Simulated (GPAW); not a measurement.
**Near-edge structure at the N K edge of TaN (P6_3/mmc)**

What does one-electron theory with a core hole give for the N K edge of TaN (P6_3/mmc)?

Program: GPAW 26.7.0. Level of theory: X-ray absorption from dipole matrix elements to empty bands, plane-wave PAW LDA, without spin-orbit coupling. Results are calculated unless marked as measured.

## (1) The starting structure

Symmetry: P6_3/mmc, No. 194, hexagonal system. The conventional cell has a = 3.048 Å, b = 3.048 Å, c = 4.918 Å, α = 90.00°, β = 90.00°, γ = 120.00°. Nearest to Ta lie 6 N at 2.15 Å. Nearest to N lie 6 Ta at 2.15 Å. Farther neighbours and most contacts between anions are not listed.

Coordinates:

```xyz
4
Lattice="3.0480 0.0000 0.0000 -1.5240 2.6396 0.0000 0.0000 0.0000 4.9180" Properties=species:S:1:pos:R:3 pbc="T T T"
Ta    0.0000    0.0000    2.4590
Ta    0.0000    0.0000    0.0000
N     1.5240    0.8799    3.6885
N     0.0000    1.7598    1.2295
```

## (2) The field without a hole

A plain self-consistent run shows whether there is a gap, which decides the set-up of the core-hole run.

File scf.py:

```python
import numpy as np
from ase import Atoms
from ase.parallel import parprint, paropen
from gpaw import GPAW, PW, FermiDirac, Mixer, MixerDif, setup_paths
from gpaw.test import gen
setup_paths.insert(0, '.')
gen('N', name='nch1s', xcname='LDA', corehole=(1, 0, 0), write_xml=True)
from gpaw.mpi import world
world.barrier()

atoms = Atoms('Ta2N2',
    cell=[[3.048, 0, 0],
     [-1.524, 2.63964543, 0],
     [0, 0, 4.918]],
    scaled_positions=[[0, 0, 0.5],
     [0, 0, 0],
     [0.66666667, 0.33333333, 0.75],
     [0.33333333, 0.66666667, 0.25]],
    pbc=True)
atoms.calc = calc = GPAW(legacy_gpaw=True, mode=PW(500, force_complex_dtype=True), xc='LDA', setups={2: 'nch1s'},
    kpts={'size': (9, 9, 5), 'gamma': True}, occupations=FermiDirac(0.05),
    charge=0, mixer=Mixer(0.1, 5, 50), maxiter=150,
    convergence={'density': 0.0001, 'eigenstates': 1e-6}, txt='scf.txt')
energy = atoms.get_potential_energy() + calc.get_reference_energy()
ef = calc.get_fermi_level()
out = dict(energy=energy, fermi=ef, forces=atoms.get_forces().tolist())
parprint(f'all-electron energy {energy:.4f} eV, Fermi level {ef:.4f} eV')
ev = np.array([[calc.get_eigenvalues(k, s) for k in range(len(calc.get_ibz_k_points()))] for s in range(calc.get_number_of_spins())])
out['homo'], out['lumo'], out['counts'] = ev[ev < ef].max(), ev[ev > ef].min(), sorted(set((ev < ef).sum((0, 2)).tolist()))
out['filled'] = (ev[:, 0] < ef).sum(1).tolist()
import json
with paropen('out.json', 'w') as f:
    json.dump(out, f)
```

Launch:

```bash
OMP_NUM_THREADS=1 mpirun -n 4 gpaw python scf.py
```

Numbers of over 12 decimals in the logs are rounded to 6 here.

Output:

```text
Input parameters:
  convergence: {density: 0.0001,
                eigenstates: 1e-06}
  kpts: {gamma: True,
         size: (9, 9, 5)}
  maxiter: 150
  mixer: {backend: pulay,
          beta: 0.1,
          method: separate,
          nmaxold: 5,
          weight: 50}
  mode: {ecut: 500.0,
         force_complex_dtype: True,
         name: pw}
  occupations: {fixmagmom: False,
                name: fermi-dirac,
                width: 0.05}
  setups: {2: nch1s}

Initialize ...

[... PAW data sets ...]

Reference energy: -850786.388051  # eV

Spin-paired calculation

[... convergence settings ...]
Symmetries present (total): 6
  [... symmetry matrices ...]

405 k-points: 9 x 9 x 5 Monkhorst-Pack grid
50 k-points in the irreducible part of the Brillouin zone
       k-points in crystal coordinates                weights
   0:     0.00000000    0.00000000    0.00000000          1/405
   1:     0.00000000    0.00000000    0.20000000          2/405
   2:     0.00000000    0.00000000    0.40000000          2/405
   3:     0.11111111    0.00000000   -0.40000000          6/405
   4:     0.11111111    0.00000000   -0.20000000          6/405
   5:     0.11111111    0.00000000    0.00000000          6/405
   6:     0.11111111    0.00000000    0.20000000          6/405
   7:     0.11111111    0.00000000    0.40000000          6/405
   8:     0.22222222   -0.11111111    0.00000000          6/405
   9:     0.22222222   -0.11111111    0.20000000         12/405
          ...
  49:     0.44444444    0.44444444    0.40000000         12/405

Wave functions: Plane wave expansion
  Cutoff energy: 500.000 eV
  Number of coefficients (min, max): 984, 1026
  Pulay-stress correction: 0.000000 eV/Ang^3 (de/decut=0.000000)
  Using FFTW library
  Wavefunction extrapolation:
    Improved wavefunction reuse through dual PAW basis

Occupation numbers: Fermi-Dirac:
  width: 0.0500  # eV

Eigensolver
   Davidson(niter=2)

Densities:
  Coarse grid: 16*16*27 grid
  Fine grid: 32*32*54 grid
  Total Charge: 0.000000

Density mixing:
  Method: separate
  Backend: pulay
  Linear mixing parameter: 0.1
  old densities: 5
  Width of damping distribution: 1.1
  Damping of long wavelength oscillations: 50

[... Hamiltonian set-up ...]
Number of atoms: 4
Number of atomic orbitals: 34
Number of bands in calculation: 26
Number of valence electrons: 36
Bands to converge: occupied

... initialized

Initializing position-dependent things.

Density initialized from atomic densities
Creating initial wave functions:
  26 bands from LCAO basis set

            N

       Ta
         N

       Ta

Atomic positions and initial magnetic moments

Positions:
   0 Ta     0.000000    0.000000    2.459000    ( 0.0000,  0.0000,  0.0000)
   1 Ta     0.000000    0.000000    0.000000    ( 0.0000,  0.0000,  0.0000)
   2 N      1.524000    0.879882    3.688500    ( 0.0000,  0.0000,  0.0000)
   3 N     -0.000000    1.759764    1.229500    ( 0.0000,  0.0000,  0.0000)

Unit cell:
           periodic     x           y           z      points  spacing
  1. axis:    yes    3.048000    0.000000    0.000000    16     0.1650
  2. axis:    yes   -1.524000    2.639645    0.000000    16     0.1650
  3. axis:    yes    0.000000    0.000000    4.918000    27     0.1821

  Lengths:   3.048000   3.048000   4.918000
  Angles:   90.000000  90.000000 120.000000

Effective grid spacing dv^(1/3) = 0.1789

iter:   1   -44.308533
iter:   2   -42.971671   -0.85  -1.01
iter:   3   -41.703114   -0.69  -1.12
iter:   4   -41.698572   -1.73  -1.48
iter:   5   -41.805970   -1.44  -1.53
iter:   6   -41.776748   -1.14  -1.76
iter:   7   -41.813375   -2.03  -1.85
iter:   8   -41.675673   -1.38  -1.78
iter:   9   -41.648406   -2.90  -2.18
iter:  10   -41.648219   -3.91  -3.04
iter:  11   -41.649512c  -3.65  -3.32
iter:  12   -41.648768c  -3.41  -2.82
iter:  13   -41.648162c  -4.39  -2.99
iter:  14   -41.648162c  -5.93  -4.26c
iter:  15   -41.648160c  -7.10c -4.29c

Converged after 15 iterations.

Dipole moment: (0.000000, -0.000000, 0.000000) |e|*Ang

Energy contributions relative to reference atoms: (reference = -850786.388051)

Kinetic:        +86.494963
Potential:      -76.247705
External:        +0.000000
XC:             -51.169893
Entropy (-ST):   -0.022743
Local:           -0.714154
SIC:             +0.000000
--------------------------
Free energy:    -41.659532
Extrapolated:   -41.648160

Showing only first 2 kpts
 Kpt  Band  Eigenvalues  Occupancy
  0    16     12.39055    2.00000
  0    17     14.09294    2.00000
  0    18     14.09297    2.00000
  0    19     15.30586    1.99999

  1    16     12.66083    2.00000
  1    17     14.42615    2.00000
  1    18     14.42618    2.00000
  1    19     16.11872    0.05681

Fermi level: 15.94210

No gap
No difference between direct/indirect transitions

Forces in eV/Ang:
  0 Ta    0.00000    0.00000   -0.00000
  1 Ta    0.00000    0.00000    0.00000
  2 N     0.00000   -0.00000   -0.00553
  3 N    -0.00000    0.00000    0.00553
Scalar-relativistic atomic LDA calculation for N (Nitrogen, Z=7)
Core hole in 1s state (1s occupation: 2.0)
300 radial gridpoints.
|------------------------------------------------|
|------------------------------------------------|
[... the atom generator's iteration count ...]

Energy contributions:
-------------------------
Kinetic:      +53.816217
XC:            -6.142385
Potential:   -101.727472
-------------------------
Total:        -54.053639

state      eigenvalue         ekin         rmax
-----------------------------------------------
1s^2.0 :   -14.019608    21.782698        0.149
2s^2.0 :    -0.676924     2.368146        1.016
2p^3.0 :    -0.265967     1.838177        0.965
-----------------------------------------------
(units: Bohr and Hartree)

Generating PAW setup
Kinetic energy of the core from tauc = 43.592016
Cutoffs:
rc(s)=1.140
rc(p)=1.000
rc(d)=1.090
rc(vbar)=1.120
rc(comp)=1.090
rc(nct)=1.140

Kinetic energy of the core states: 43.565395
Charge: 0.0
Core electrons: 2.0
Valence electrons: 5.0
Pseudo-core charge: 0.013034
Shape function alpha=8.417
Pseudo-electron charge 5.012684
state    eigenvalue         norm
--------------------------------
2s(2) :    -0.676924     1.071713
*s    :     0.323076
2p(3) :    -0.265967     0.952074
*p    :     0.734033
*d    :     0.000000
--------------------------------

Diagonalizing with gridspacing h=0.050

state   all-electron     PAW
-------------------------------
2s:      -0.676924    -0.677975
2p:      -0.265967    -0.268121
*d:                    0.048644
*f:                    0.076426
-------------------------------
all-electron energy -850828.0362 eV, Fermi level 15.9421 eV
```

It took 10 s on 4 MPI ranks of Intel Xeon Platinum 8375C at 2.90GHz (Ice Lake), shared host; peak memory 0.19 GiB; 39 s of CPU time.

The mesh shows no gap, so the system is treated as a metal and the core electron is put at the Fermi level (neutral cell).

## (3) Spectrum without a core hole, N atom 3

Without a hole the spectrum is the empty density of states of the right symmetry on the absorber, weighted by matrix elements. It needs only the small cell and serves as the baseline. The data set with a hole of occupation 0 only carries the core orbital.

The absorber has 6 Ta at 2.15 Å (distorted trigonal prismatic, site symmetry -6m2).

File xas.py:

```python
import numpy as np
from ase import Atoms
from ase.parallel import parprint, paropen
from gpaw import GPAW, PW, FermiDirac, Mixer, MixerDif, setup_paths
from gpaw.test import gen
setup_paths.insert(0, '.')
gen('N', name='nch1s', xcname='LDA', corehole=(1, 0, 0), write_xml=True)
from gpaw.mpi import world
world.barrier()

atoms = Atoms('Ta2N2',
    cell=[[3.048, 0, 0],
     [-1.524, 2.63964543, 0],
     [0, 0, 4.918]],
    scaled_positions=[[0, 0, 0.5],
     [0, 0, 0],
     [0.66666667, 0.33333333, 0.75],
     [0.33333333, 0.66666667, 0.25]],
    pbc=True)
atoms.calc = calc = GPAW(legacy_gpaw=True, mode=PW(500, force_complex_dtype=True), xc='LDA', setups={2: 'nch1s'},
    kpts={'size': (13, 13, 7), 'gamma': True}, occupations=FermiDirac(0.1),
    charge=0, mixer=Mixer(0.1, 5, 50), maxiter=150,
    convergence={'density': 0.0001, 'eigenstates': 1e-6}, txt='scf.txt')
energy = atoms.get_potential_energy() + calc.get_reference_energy()
ef = calc.get_fermi_level()
out = dict(energy=energy, fermi=ef, forces=atoms.get_forces().tolist())
parprint(f'all-electron energy {energy:.4f} eV, Fermi level {ef:.4f} eV')
ev = np.array([[calc.get_eigenvalues(k, s) for k in range(len(calc.get_ibz_k_points()))] for s in range(calc.get_number_of_spins())])
out['homo'], out['lumo'], out['counts'] = ev[ev < ef].max(), ev[ev > ef].min(), sorted(set((ev < ef).sum((0, 2)).tolist()))
out['filled'] = (ev[:, 0] < ef).sum(1).tolist()

from ase.units import Ha
from gpaw.xas import dipole_matrix_elements
nb = int(calc.get_number_of_electrons() / 2) + 37
top = nb
nscf = calc.fixed_density(kpts={'size': (8, 8, 5), 'gamma': True},
    convergence={'eigenstates': 1.0}, txt='nscf.txt')
nscf.diagonalize_full_hamiltonian(nbands=nb)
cell = atoms.cell.array
ops = [cell.T @ U.T @ np.linalg.inv(cell.T) for U in nscf.wfs.kd.symmetry.op_scc]
E = np.arange(-25, 34, 0.1)
fwhm = np.interp(E, [4, 25], [0.9, 3.5])
Y, X, zero, highest = 0, 0, 1e9, 1e9
for spin in range(nscf.get_number_of_spins()):
    wfs = nscf.wfs
    mine = wfs.bd.get_slice()  # this rank's bands
    A = dipole_matrix_elements(wfs.setups[2])
    eps = np.zeros((wfs.kd.nibzkpts, nb))
    d = np.zeros((3, A.shape[1], wfs.kd.nibzkpts, nb), complex)
    for kpt in wfs.kpt_u:
        if kpt.s == spin and 2 in kpt.P_ani:
            eps[kpt.k, mine] = kpt.eps_n * Ha
            d[:, :, kpt.k, mine] = (kpt.weight * wfs.nspins / 2) ** 0.5 * np.inner(A, kpt.P_ani[2])
    world.sum(eps)
    world.sum(d)
    T = np.einsum('amkn,bmkn->abkn', d, d.conj()).real
    T = sum(np.einsum('ai,ijkn,bj->abkn', R, T, R) for R in ops) / len(ops)
    empty = eps > ef
    zero, highest = min(zero, eps[empty].min()), min(highest, eps[:, top - 1].min())
    lines = [(eps, T, empty)] if spin == 0 else lines + [(eps, T, empty)]
for eps, T, empty in lines:
    f = np.einsum('aakn->akn', T).reshape(3, -1)
    x = eps.ravel() - zero
    w = np.interp(x, E, fwhm) / 2.35482
    g = np.exp(-0.5 * ((E[:, None] - x) / w) ** 2) / (w * (2 * np.pi) ** 0.5)
    Y = Y + (f * empty.ravel()) @ g.T
    X = X + (f * ~empty.ravel()) @ g.T
out.update(E=E.round(2).tolist(), xas=Y.tolist(), xes=X.tolist(), zero=zero, valid=highest - zero, nk=len(eps), nb=nb)
for i in range(0, len(E), 10):
    parprint(f'{E[i]:7.2f}', *(f'{v:10.3e}' for v in Y[:, i]))
import json
with paropen('out.json', 'w') as f:
    json.dump(out, f)
```

Launch:

```bash
OMP_NUM_THREADS=1 mpirun -n 4 gpaw python xas.py
```

Output:

```text
Input parameters:
  convergence: {density: 0.0001,
                eigenstates: 1e-06}
  kpts: {gamma: True,
         size: (13, 13, 7)}
  maxiter: 150
  mixer: {backend: pulay,
          beta: 0.1,
          method: separate,
          nmaxold: 5,
          weight: 50}
  mode: {ecut: 500.0,
         force_complex_dtype: True,
         name: pw}
  occupations: {fixmagmom: False,
                name: fermi-dirac,
[...]
*p    :     0.734033
*d    :     0.000000
--------------------------------

Diagonalizing with gridspacing h=0.050

state   all-electron     PAW
-------------------------------
2s:      -0.676924    -0.677975
2p:      -0.265967    -0.268121
*d:                    0.048644
*f:                    0.076426
-------------------------------
all-electron energy -850828.0395 eV, Fermi level 15.9504 eV
[...]
32.00  1.738e-04  1.738e-04  1.654e-04
  33.00  1.205e-04  1.205e-04  1.452e-04
[key lines of the parts left out:]
Converged after 16 iterations.
Dipole moment: (0.000000, -0.000000, 0.000000) |e|*Ang
Free energy:    -41.685539
Fermi level: 15.95042
```

Wall time 35 s (4 MPI ranks); peak memory 0.35 GiB.

The N K spectrum, N atom 3, no core hole (energy from the lowest empty level; intensity scaled to a mean of 1 over the first 20 eV; polarised curves are means over the symmetry-equivalent atoms):

| E (eV) | isotropic | ε ⊥ c | ε ∥ c |
| --- | --- | --- | --- |
| -2.00 | 0.00 | 0.00 | 0.00 |
| -1.25 | 0.00 | 0.00 | 0.00 |
| -0.50 | 0.15 | 0.13 | 0.19 |
| 0.25 | 0.99 | 0.90 | 1.16 |
| 1.00 | 1.03 | 1.05 | 1.00 |
| 1.75 | 0.88 | 0.98 | 0.69 |
| 2.50 | 0.84 | 0.81 | 0.90 |
| 3.25 | 0.47 | 0.42 | 0.56 |
| 4.00 | 0.66 | 0.76 | 0.45 |
| 4.75 | 1.04 | 1.17 | 0.78 |
| 5.50 | 1.47 | 1.48 | 1.45 |
| 6.25 | 1.90 | 2.00 | 1.69 |
| 7.00 | 2.34 | 2.37 | 2.28 |
| 7.75 | 2.35 | 1.91 | 3.22 |
| 8.50 | 2.04 | 1.57 | 2.99 |
| 9.25 | 1.27 | 1.06 | 1.68 |
| 10.00 | 0.88 | 0.86 | 0.93 |
| 10.75 | 1.08 | 1.22 | 0.80 |
| 11.50 | 1.46 | 1.72 | 0.95 |
| 12.25 | 1.35 | 1.52 | 1.02 |
| 13.00 | 0.88 | 0.89 | 0.84 |
| 13.75 | 0.59 | 0.57 | 0.64 |
| 14.50 | 0.54 | 0.56 | 0.50 |
| 15.25 | 0.55 | 0.61 | 0.41 |
| 16.00 | 0.51 | 0.60 | 0.34 |
| 16.75 | 0.44 | 0.51 | 0.30 |
| 17.50 | 0.38 | 0.41 | 0.30 |
| 18.25 | 0.33 | 0.33 | 0.32 |
| 19.00 | 0.28 | 0.26 | 0.31 |
| 19.75 | 0.24 | 0.22 | 0.28 |
| 20.50 | 0.22 | 0.21 | 0.26 |
| 21.25 | 0.23 | 0.21 | 0.26 |
| 22.00 | 0.25 | 0.23 | 0.28 |
| 22.75 | 0.28 | 0.27 | 0.32 |
| 23.50 | 0.35 | 0.34 | 0.37 |
| 24.25 | 0.44 | 0.44 | 0.45 |
| 25.00 | 0.55 | 0.55 | 0.55 |
| 25.75 | 0.66 | 0.64 | 0.69 |
| 26.50 | 0.74 | 0.69 | 0.84 |
| 27.25 | 0.81 | 0.74 | 0.96 |
| 28.00 | 0.88 | 0.82 | 1.01 |
| 28.75 | 0.98 | 0.97 | 1.00 |
| 29.50 | 1.09 | 1.15 | 0.97 |
| 30.25 | 1.18 | 1.28 | 0.98 |
| 31.00 | 1.19 | 1.28 | 1.01 |
| 31.75 | 1.09 | 1.13 | 1.02 |

Main maxima below 24 eV (height): 0.6 eV (1.13), 7.3 eV (2.39) and 11.7 eV (1.50). A K edge sees empty p states; the first features are N p mixed into the empty d states of the Ta neighbours, and the broad ones above probably into the cations' higher empty bands.

The same matrix elements for filled bands give the N K emission of N atom 3 (ground-state approximation; energy from the lowest empty level, largest value 1):

```
E (eV)  emission
-24.00      0.00
-23.25      0.00
-22.50      0.00
-21.75      0.00
-21.00      0.00
-20.25      0.00
-19.50      0.00
-18.75      0.00
-18.00      0.00
-17.25      0.00
-16.50      0.00
-15.75      0.00
-15.00      0.00
-14.25      0.00
-13.50      0.00
-12.75      0.00
-12.00      0.00
-11.25      0.00
-10.50      0.01
 -9.75      0.11
 -9.00      0.38
 -8.25      0.64
 -7.50      0.73
 -6.75      0.75
 -6.00      0.91
 -5.25      0.93
 -4.50      0.39
 -3.75      0.11
 -3.00      0.07
 -2.25      0.05
 -1.50      0.07
 -0.75      0.12
  0.00      0.06
  0.75      0.00
  1.50      0.00
  2.25      0.00
  3.00      0.00
```

Emission maxima: -5.6 eV (1.00) and -0.6 eV (0.13).

## (4) Supercell without a hole, the energy reference

The photon energy needs a difference of total energies, so the cell and mesh of the coming hole run are first run without a hole.

scf.py: that of step 2 with these lines changed.

```diff
@@ -10,13 +10,25 @@
 
-atoms = Atoms('Ta2N2',
-    cell=[[3.048, 0, 0],
-     [-1.524, 2.63964543, 0],
-     [0, 0, 4.918]],
-    scaled_positions=[[0, 0, 0.5],
+atoms = Atoms('Ta8N8',
+    cell=[[-3.048, 0, -4.918],
+     [3.048, 0, -4.918],
+     [3.048, -5.27929086, 0]],
+    scaled_positions=[[0.75, 0.75, 0],
+     [0.75, 0.75, 0.5],
+     [0.25, 0.25, 0],
+     [0.25, 0.25, 0.5],
      [0, 0, 0],
-     [0.66666667, 0.33333333, 0.75],
-     [0.33333333, 0.66666667, 0.25]],
+     [0, 0, 0.5],
+     [0.5, 0.5, 0],
+     [0.5, 0.5, 0.5],
+     [0.29166667, 0.95833333, 0.83333333],
+     [0.29166667, 0.95833333, 0.33333333],
+     [0.79166667, 0.45833333, 0.83333333],
+     [0.79166667, 0.45833333, 0.33333333],
+     [0.70833333, 0.04166667, 0.66666667],
+     [0.70833333, 0.04166667, 0.16666667],
+     [0.20833333, 0.54166667, 0.66666667],
+     [0.20833333, 0.54166667, 0.16666667]],
     pbc=True)
-atoms.calc = calc = GPAW(legacy_gpaw=True, mode=PW(500, force_complex_dtype=True), xc='LDA', setups={2: 'nch1s'},
-    kpts={'size': (9, 9, 5), 'gamma': True}, occupations=FermiDirac(0.05),
+atoms.calc = calc = GPAW(legacy_gpaw=True, mode=PW(500, force_complex_dtype=True), xc='LDA', setups={8: 'nch1s'},
+    kpts={'size': (4, 4, 4), 'gamma': True}, occupations=FermiDirac(0.1),
     charge=0, mixer=Mixer(0.1, 5, 50), maxiter=150,
```

Launch:

```bash
OMP_NUM_THREADS=1 mpirun -n 4 gpaw python scf.py
```

Output:

```text
Input parameters:
  convergence: {density: 0.0001,
                eigenstates: 1e-06}
  kpts: {gamma: True,
         size: (4, 4, 4)}
  maxiter: 150
  mixer: {backend: pulay,
          beta: 0.1,
          method: separate,
          nmaxold: 5,
          weight: 50}
  mode: {ecut: 500.0,
         force_complex_dtype: True,
         name: pw}
  occupations: {fixmagmom: False,
                name: fermi-dirac,
[...]
2s(2) :    -0.676924     1.071713
*s    :     0.323076
2p(3) :    -0.265967     0.952074
*p    :     0.734033
*d    :     0.000000
--------------------------------

Diagonalizing with gridspacing h=0.050

state   all-electron     PAW
-------------------------------
2s:      -0.676924    -0.677975
2p:      -0.265967    -0.268121
*d:                    0.048644
*f:                    0.076426
-------------------------------
all-electron energy -3403312.1571 eV, Fermi level 15.9877 eV
[key lines of the parts left out:]
Converged after 22 iterations.
Dipole moment: (0.000008, -0.000000, -0.000000) |e|*Ang
Free energy:   -166.739190
Fermi level: 15.98768
```

Run time: 1.8 min. Hardware: 4 MPI ranks; peak memory 0.39 GiB; 7 min of CPU time.

Reference energy: -3403312.157 eV with the cores included.

[end of part 1 of 3]

[Banner, clock and machine lines of the logs are left out without a mark of their own.]

[Logs are printed without paths, hosts, clocks, repeated set-up lines and the standing remarks that a program may print on its own settings, such as how far it seeks lower states.]

[Hosts, paths, dates, database ids (printed as entryN), source tags and the programs' standing remarks are cut or masked in the printed files.]

[Lists of maxima count a maximum above −3 eV only where it reaches 4 % of the highest in the window and stands out from its surroundings by 2 % of it (1.5 % where it reaches 55 %); shoulders and weaker maxima are passed over, and of the rest the first, up to two pre-edge ones and the few strongest are named.]
